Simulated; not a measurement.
Method: DFT PBE, scalar-relativistic, plane waves, PAW. Cutoff 420 eV, Γ-centred meshes of about 0.25 Å⁻¹ or finer for metals and 0.3 Å⁻¹ for insulators (2π included), Gaussian smearing. No spin polarisation.

Relaxed structures of Hf3H4, with energies over the first row. Coordination counts H atoms around Hf (those within 1.25 times the shortest such distance or 1.15 times the sum of covalent radii, 1.27 where that leaves under three; a slash parts the counts of unlike sites).

```tsv
#	form	sites	V (Å³/atom)	coordination	ΔE (meV/atom)
1	Immm	Hf 4j, 2b; H 8l	11.0	Hf 4/6	0
2	I4/mmm	Hf 2a, 4e; H 8g	11.0	Hf 4/8	6
3	P-3m1	Hf 2d, 1a; H 2d, 2c	11.0	Hf 4/8	6
4	P-3m1	Hf 2d, 1a; H 2d, 2d	11.1	Hf 5/6	19
```

A further structure, relaxed alike:

```
Hf H
1.0
     1.63788    0.94563    8.29426
    -1.63788    0.94563    8.29426
     0.00000   -1.89126    8.29426
Hf H
3 4
Direct
  0.77538 0.77538 0.77538
  0.22462 0.22462 0.22462
  0.00000 0.00000 0.00000
  0.85768 0.85768 0.85768
  0.14232 0.14232 0.14232
  0.69392 0.69392 0.69392
  0.30608 0.30608 0.30608
```

Question: Where does it fall in the ranking, and at what energy?

Answer: It is the highest, 58 meV/atom above row 1, with space group R-3m (No. 166) and 11.0 Å³/atom. Counting H atoms around Hf, this cell has Hf 5/6 and row 1 has Hf 4/6. Hf on a site of symmetry 3m is surrounded by 5 H at 2.03–2.07 Å; Hf on a site of symmetry -3m has 6 H at 2.01 Å; H on its first site is surrounded by 4 Hf at 2.05–2.07 Å and 3 H at 2.25 Å; around H on its second site lie 4 Hf at 2.01–2.03 Å and 3 H at 2.33 Å.

The k mesh leaves some 4 meV/atom of noise in the energy of each metallic cell. Spin–orbit coupling, which can matter for Hf, is left out. With hydrogen, zero-point motion can shift such differences by 10 meV/atom or more. With atoms moved at random, row 1 and row 3 came back. Row 2, row 4 and the further cell had no clear such test and can be saddle points.

Wall time of the runs, where recorded: PBE cell relaxation (5 runs, 7 atoms), 76 s to 7.8 min each on one thread; PBE phonon run, 24 min on 3 threads. They ran on Arm Neoverse V1. Launch command of the longest: `dft run input.yaml --threads 3 --pin off --max-ram 7680MiB --backend cpu --events-out ev --progress --plain --runs-dir out`. The times give a sense of scale, and aren't a controlled comparison. The hosts were shared, and the program was a development build.
